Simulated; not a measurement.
**fluorite-structured RaCl2**

Level of theory: DFT, PBE, scalar-relativistic, no spin polarisation; plane waves to 600 eV with PAW datasets, 8×8×8 k-mesh, Gaussian smearing of 0.05 eV; PAW files: the program's generated set soft_2.

```cif
data_structure
_symmetry_space_group_name_H-M 'P 1'
_symmetry_Int_Tables_number 1
_cell_length_a 5.3489
_cell_length_b 5.3489
_cell_length_c 5.3489
_cell_angle_alpha 60.000
_cell_angle_beta 60.000
_cell_angle_gamma 60.000
_cell_volume 108.21
loop_
_atom_site_label
_atom_site_type_symbol
_atom_site_fract_x
_atom_site_fract_y
_atom_site_fract_z
_atom_site_occupancy
Ra1 Ra 0.00000 0.00000 0.00000 1
Cl1 Cl 0.25000 0.25000 0.25000 1
Cl2 Cl 0.75000 0.75000 0.75000 1
```

The cell came from substitution into a structure type; whether the compound takes it is for experiment to say.

The geometry was relaxed with PBE and stays fixed; the gap of the first row includes a band path, the others are on their meshes. A negative pressure means that the level wants a smaller cell.

| level | k-mesh | gap (eV) | P (GPa) | rough cost (core-min) |
| --- | --- | --- | --- | --- |
| PBE | 8×8×8 | 5.12 | 0.0 | – |

Q: Give the gap and the pressure for LDA (8×8×8).

A: Gap 4.70 eV, pressure -2.9 GPa; cost roughly 19 core-seconds.

Q: Give the gap and the pressure for PBE with spin–orbit coupling (8×8×8).

A: Gap 5.10 eV, pressure 0.0 GPa; cost roughly 120 core-seconds.

Q: Give the gap and the pressure for r²SCAN (8×8×8).

A: Gap 5.73 eV, pressure -0.4 GPa; cost of the order of 40 core-seconds.

Q: Give the gap and the pressure for PBEsol (8×8×8).

A: Gap 4.97 eV, pressure -1.6 GPa; cost roughly 21 core-seconds.

**Reading the ladder.**

To first order a pressure P at this geometry moves the equilibrium volume by ΔV/V ≈ P/B0, with B0 = 27 GPa from PBE's equation of state: r²SCAN −0.39/27.0 = −1.4 %, about 35.6 Å³/atom; PBEsol −1.65/27.0 = −6.1 %, about 33.9 Å³/atom; LDA −2.94/27.0 = −10.9 %, about 32.1 Å³/atom (from 36.07). These are estimates, not relaxations, and those over 6 % overshoot where the cell shrinks, since it stiffens.

The pressures rise from LDA over PBEsol to PBE. The gradient terms favour an uneven density and so weaken the binding; PBEsol's are smaller than PBE's, and LDA has none.

Spin–orbit coupling leaves the gap on the mesh nearly as it is, so the states at the edges carry little orbital momentum on heavy atoms, or both edges shift alike.

Semilocal functionals underestimate band gaps, commonly by a third or more.

Pressures are a third of the stress tensor's trace; costs are rough, on shared cores.
